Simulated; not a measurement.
Input

```yaml
crystal:
  lattice:
    - [0.0, 3.0242060786, 3.0242060786]
    - [3.0242060786, 0.0, 3.0242060786]
    - [3.0242060786, 3.0242060786, 0.0]
  atoms:
    - { symbol: Li, position: [0.125, 0.125, 0.125] }
    - { symbol: Li, position: [0.875, 0.875, 0.875] }
hamiltonian:
  xc: pbesol
  pseudopotentials:
    kind: paw
    paw:
      Li: "pseudopotentials/Li.paw"
basis:
  ecutwfc: 420
  fft_grid_basis: typed
kpoints:
  mp_grid: { grid: [10, 10, 10], shift: [0, 0, 0] }
magnetization:
  spin_polarized: false
scf:
  occupations: { method: fermi_dirac, width: 0.1 }
  lower_state_search: "off"
output:
  stress: true
```

Terminal output

```
Warning: the record states the generating functional pbe (its physics header spells it `PBE`), which answers neither for hamiltonian.xc's functional nor for the pbesol family's — results may be inconsistent (PPs are generated against a specific XC)
Engine: dft, x86_64-unknown-linux-gnu
Pseudopotentials: kind: paw
Pseudopotential: Li, paw, valence charge 3, recommended cutoff 420 eV (normal) 
Functional definition: PBEsol
  exchange = pbesol_x
  correlation = pbesol_c
Crystal: 2 atoms, lattice volume = 55.318 Å³
Basis set: ecut = 420 eV, 1067 PW (Γ)
Bands: 7, of which v1, the nominal top of the filled ones, is band 3 counted from 1 (2 counted from 0)
Symmetry: 48 space group operations
Space group: Fd-3m (ITA 227), of the structure as read, at distance tolerance 3.8e-5 Å
k-points: 47 of 1000
Non-local potential: Li, projectors of the file, l = 0: 3, l = 1: 2, l = 2: 1
PAW form: soft (Blöchl's): semilocal exchange-correlation on the pseudo side does not see the compensation charge
PAW one-centre angular grid: Li, 110 points (default); XC on 64 Gauss nodes
Initial density: superposition of atomic densities (neutral atoms: chi_scale 0, normalization atom), corrected by the library's trained network
Initial wavefunctions: pseudopotential atomic-orbital guess
Functional: x = pbesol(κ = 0.804, μ = 0.12345679012345678), c = pbesol(β = 0.046)
SCF iter   1: F=—  HF=-404.972553 eV  |F-HF|=—  |Δ(HF+E_count)|=         —  Δρ=2.59e-3  dr2=4.04e-3  ethr=1.77e-3  ⟨swp⟩=4.1  Hψ=2289  notcnv=0
SCF iter   2: F=—  HF=-404.970375 eV  |F-HF|=—  |Δ(HF+E_count)|=   2.18e-3  Δρ=1.46e-3  dr2=1.90e-3  ethr=6.73e-5  ⟨swp⟩=1.1  Hψ=717  notcnv=0
SCF iter   3: F=—  HF=-404.969672 eV  |F-HF|=—  |Δ(HF+E_count)|=   7.03e-4  Δρ=1.54e-4  dr2=2.99e-5  ethr=3.17e-5  ⟨swp⟩=2.0  Hψ=473  notcnv=0
SCF iter   4: F=—  HF=-404.969665 eV  |F-HF|=—  |Δ(HF+E_count)|=   7.29e-6  Δρ=2.84e-6  dr2=3.54e-9  ethr=4.99e-7  ⟨swp⟩=1.0  Hψ=329  notcnv=0
iter 5 did not close the SCF: its close was put off for the readings that it lacked (scf_convergence_deferred on its scf_iter line)
SCF iter   5: F=-404.969665 eV  HF=-404.969665 eV  |F-HF|=1.25e-10  |Δ(HF+E_count)|=  8.69e-10  Δρ=4.14e-7  dr2=3.39e-11  ethr=5.89e-11  ⟨swp⟩=2.0  Hψ=489  notcnv=0
SCF iter   6: F=-404.969665 eV  HF=-404.969665 eV  |F-HF|=0.00e0  |Δ(HF+E_count)|=  1.31e-10  Δρ=1.18e-8  dr2=4.60e-14  ethr=1.00e-12  ⟨swp⟩=1.0  Hψ=948  notcnv=0
SCF 1 converged in 6 iterations: F = -404.969665 eV  dr2 = 4.60e-14
SCF converged after 6 iterations
Free energy (F): -404.969665 eV
Harris-Foulkes:  -404.969665 eV  (|F-HF|=0.00e0)
Internal energy: -404.940445 eV  (E = F + TS)
E sigma→0 (E₀):  -404.955055 eV
Entropy (-TS):   -0.029220 eV (-14.610 meV/atom)
Fermi energy:    0.254307 eV
--- Per-component energies (eV) ---
  E_band       = -189.773570
  E_kinetic    = 41.088299
  E_local      = -295.476163  (includes V_loc(G=0)·N_el)
  E_nonlocal   = -66.447618
  E_hartree    = 89.321480
  E_xc         = -18.848332
  E_vxc        = -24.384090  (∫ρ·V_xc dr)
  E_paw        = -39.157461  (= ΣΔE_a)
  E_vpaw       = -23.196985  (= ΣTr[D̂ρ^β])
  E_aug_tail   = 0.000031  (compensation charges beyond the density's cutoff)
  E_ewald      = -115.420679
  E_smearing   = -0.029220  (= −TS)
  E_closure    = 0.000000  (closes the sum)
  Σ components = -404.969665   (vs F -404.969665, Δ=0.00e0)
--- Stress (GPa, compression-positive) ---
       -0.376536      -0.000000       0.000000
       -0.000000      -0.376536      -0.000000
        0.000000      -0.000000      -0.376536
  P = ⅓ Tr σ = -0.3765 GPa (-3.765 kbar)
```

Run time: the PBEsol equation of state behind this (2 atoms in its input) took 0.37 s of wall time on 2 threads (processor not recorded). The program was a development build.
